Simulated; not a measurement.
All numbers below come from DFT PBE, scalar-relativistic, plane waves, PAW, and for the lanthanide a 4f-in-core norm-conserving potential. Settings: cutoff 690 eV, Γ-centred meshes spaced at most about 0.3 Å⁻¹, and about 0.25 Å⁻¹ or finer for metals (2π included), Gaussian smearing. No spin polarisation.

These are static total energies at zero pressure.

Compare these two cells of TmZn, each relaxed at this level.

A.

```xyz
4
Lattice="3.5181 0.0000 0.0000 -1.7591 3.0468 0.0000 0.0000 0.0000 8.8256" Properties=species:S:1:pos:R:3 pbc="T T T"
Tm    0.0000    2.0312    2.2064
Tm    1.7591    1.0156    6.6192
Zn    0.0000    0.0000    0.0000
Zn    0.0000    0.0000    4.4128
```

B.

```xyz
2
Lattice="3.5102 0.0000 0.0000 0.0000 3.5102 0.0000 0.0000 0.0000 3.5102" Properties=species:S:1:pos:R:3 pbc="T T T"
Tm    1.7551    1.7551    1.7551
Zn    0.0000    0.0000    0.0000
```

Question: Which is lower in energy, and by how much?

Answer: B is lower, by 209 meV/atom. A has space group P6_3/mmc (No. 194), 23.7 Å³/atom and no gap on its mesh; B has the caesium chloride type, space group Pm-3m (No. 221), 21.6 Å³/atom and no gap. Counting all near atoms (those within 1.25 times the shortest distance at each site; a plus sign parts nearer from farther groups), A has Tm 6+6, Zn 6+6 and B has Tm 8+6, Zn 8+6. The denser one is the lower, and pressure would at first widen the difference. Origin: A, invented; B, reached from a Materials Project cell, among other starts. Checks on B: no imaginary mode at Γ (other wave vectors untested).

Cells relaxed within their symmetry can be saddle points.

The lanthanide is trivalent by construction, without f bands, f moments or other valences.
